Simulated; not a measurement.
System: ZrN (rock salt type, first atom moved by 0.06 Å along [111]), 2 atoms in the cell.

```
CELL_PARAMETERS angstrom
0.00000 2.30000 2.30000
2.30000 0.00000 2.30000
2.30000 2.30000 0.00000
ATOMIC_POSITIONS crystal
Zr 0.00753 0.00753 0.00753
N 0.50000 0.50000 0.50000
```

Code and potentials: built-in PAW hard set, 700 eV. Settings: k-mesh 4×4×4 Γ-centred; Fermi–Dirac smearing of 0.1 eV; no spin polarisation. For HSE06: exchange singularity: Wigner-Seitz.

Plain PBE gives:

```json
{
 "Pressure": "-0.14 GPa"
}
```

| atom | Fx (eV/Å) | Fy (eV/Å) | Fz (eV/Å) |
| --- | --- | --- | --- |
| Zr1 | -0.355 | -0.355 | -0.355 |
| N2 | 0.355 | 0.355 | 0.355 |

Problem. What changes under HSE06?

Solution. The pressure goes down by 5.72 GPa to -5.86 GPa; the forces move by 5 meV/Å (rms):

```csv
atom,Fx (eV/Å),Fy (eV/Å),Fz (eV/Å)
Zr1,-0.352,-0.352,-0.352
N2,0.352,0.352,0.352
```

The stress includes the program's correction for the finite plane-wave basis.

The k-mesh is coarse, so these values belong to this mesh and can lie far from the converged ones. Potentials made with PBE were used with another functional (at least in: built-in PAW hard set, 700 eV (HSE06)).

Cost: one of the runs behind this (2 atoms in its input), took 1.4 s of wall time on one thread (processor not recorded). Command: `dft run input.yaml --threads 1`. The host was shared, and the program was a development build.
